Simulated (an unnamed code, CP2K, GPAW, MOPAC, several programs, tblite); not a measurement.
**What each method gives for CaI2 (CdI2 type)**

CaI2 in the CdI2-type structure, relaxed with r2SCAN+rVV10 in the unnamed code, was computed with several methods. Space group P-3m1 (No. 164), trigonal; conventional cell a = 4.468 Å, c = 6.973 Å, 40.19 Å³ an atom. Ca is surrounded by 6 I at 3.13 Å; I is surrounded by 3 Ca at 3.13 Å. Calculated for a static, non-magnetic cell.

```
CELL_PARAMETERS angstrom
4.46800 0.00000 0.00000
-2.23400 3.86940 0.00000
0.00000 0.00000 6.97318
ATOMIC_POSITIONS crystal
Ca 0.00000 0.00000 0.00000
I 0.33333 0.66667 0.25409
I 0.66667 0.33333 0.74591
```

Gaps and times are for a single point on this cell; volume and bulk modulus come from each method's own relaxation or energy curve at fixed shape, which is too stiff where a cell has free coordinates or axes. Times are rough, from shared hosts (Arm Neoverse V2), and each method has its own mesh and cell size. A double dagger marks a value from a curve with shape and coordinates held. PM6 (MOPAC), PM7 (MOPAC), GFN1-xTB (tblite), GFN2-xTB (tblite) treat a cluster of cells at its zone centre, which samples few k points: where these miss a band edge, the gap comes out too large for that reason alone. Gaps from k meshes are read at a limited set of points (mesh, symmetry points, PBE's band edges), so each method's own least gap may be somewhat smaller. xTB and the PM methods were fitted mostly to molecules, and can miss a solid's gap by electronvolts. Minimal bases can be far off for gaps. Curves at held shape can't give the bulk modulus of a layered or molecular crystal, so none is listed. d marks a direct gap, i an indirect one (no mark: not told apart), a dash a value that wasn't computed or didn't pass its checks.

```tsv
method	kind	gap (eV)	own volume (Å³/atom)	bulk modulus (GPa)	atoms computed	processor time
light PBE (260 eV and a coarse mesh)	light plane-wave	3.49 i	–	–	3	1.6 s
GFN1-xTB (tblite)	tight binding	2.67	37.27‡	–	54	–
GFN2-xTB (tblite)	tight binding	5.98	42.95‡	–	54	–
PM7 (MOPAC)	semi-empirical	8.88	–	–	54	–
PBE	semilocal	3.47 i	–	–	3	4.8 s
PM6 (MOPAC)	semi-empirical	6.99	–	–	54	–
PBE/SZV (CP2K)	small basis	3.36 d	–	–	3	–
r2SCAN	semilocal	3.94 i	–	–	3	10 s
PBE/DZVP (CP2K)	small basis	3.51 i	42.03‡	–	3	–
PBE/single zeta (GPAW)	small basis	3.79 i	–	–	3	–
```

Against r2SCAN (3.94 eV) and with closed or daggered gaps left aside, the nearest gap at the points sampled is that of PBE/single zeta (GPAW) (-0.15 eV) and the farthest that of PM7 (MOPAC) (+4.94 eV). r2SCAN is only a yardstick of convenience: semilocal gaps usually lie below measured ones, which GLLB-SC and hybrids aim to mend.

Runs without a result: GLLB-SC (GPAW) (single point).

Spin-orbit coupling is left out, which matters wherever the heavy atoms make up the band edges.
